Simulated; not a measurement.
Computed with DFT PBE, scalar-relativistic, plane waves, PAW. Settings: cutoff 420 eV, Γ-centred meshes spaced at most about 0.3 Å⁻¹, and about 0.25 Å⁻¹ or finer for metals (2π included), Gaussian smearing. No spin polarisation.

These are static total energies at zero pressure.

Compare these two cells of GeCl₅, each relaxed at this level.

A.

```yaml
crystal:
  lattice:
    - [7.78275, 0.00000, 0.00000]
    - [-3.89137, 6.74006, 0.00000]
    - [0.00000, 0.00000, 8.64518]
  atoms:
    - { symbol: Ge, position: [0.33333, 0.66667, 0.25000] }
    - { symbol: Ge, position: [0.66667, 0.33333, 0.75000] }
    - { symbol: Cl, position: [0.65741, 0.82871, 0.25000] }
    - { symbol: Cl, position: [0.17130, 0.34259, 0.25000] }
    - { symbol: Cl, position: [0.17130, 0.82871, 0.25000] }
    - { symbol: Cl, position: [0.33333, 0.66667, 0.51766] }
    - { symbol: Cl, position: [0.33333, 0.66667, 0.98234] }
    - { symbol: Cl, position: [0.82871, 0.65741, 0.75000] }
    - { symbol: Cl, position: [0.82871, 0.17130, 0.75000] }
    - { symbol: Cl, position: [0.34259, 0.17130, 0.75000] }
    - { symbol: Cl, position: [0.66667, 0.33333, 0.48234] }
    - { symbol: Cl, position: [0.66667, 0.33333, 0.01766] }
```

B.

```yaml
crystal:
  lattice:
    - [5.71394, 0.00000, 0.00000]
    - [-2.85697, 4.94842, 0.00000]
    - [0.00000, 0.00000, 7.25621]
  atoms:
    - { symbol: Ge, position: [0.00000, 0.00000, 0.00000] }
    - { symbol: Cl, position: [0.50000, 0.00000, 0.00000] }
    - { symbol: Cl, position: [0.00000, 0.50000, 0.00000] }
    - { symbol: Cl, position: [0.50000, 0.50000, 0.00000] }
    - { symbol: Cl, position: [0.00000, 0.00000, 0.30698] }
    - { symbol: Cl, position: [0.00000, 0.00000, 0.69302] }
```

Question: Which form is favoured at zero pressure, and by what margin per atom?

Answer: A is lower, by 0.38 eV/atom. A has space group P6_3/mmc (No. 194), 37.8 Å³/atom and no gap on its mesh; B has space group P6/mmm (No. 191), 34.2 Å³/atom and no gap. Counting Cl atoms around Ge (those within 1.25 times the shortest such distance or 1.15 times the sum of covalent radii, 1.27 where that leaves under three), A has Ge 5 and B has Ge 2. Both come from invented guesses. The lowest form computed isn't among them: it has space group P-3m1 (No. 164), 48.4 Å³/atom and lies 271 meV/atom below the best shown.

Weakly bound directions are ill-defined at this level, which has no dispersion term (P6_3/mmc, P6/mmm), and this can change margins and order among such cells. In P6/mmm an odd number of electrons in the primitive cell allows no gap without spin; a larger cell or a magnetic state could open one. A magnetic state wasn't ruled out in cells without spin, among them P6/mmm. Cells relaxed within their symmetry can be saddle points. Some types were kept out of the candidates beforehand, so the set may lack a known form.
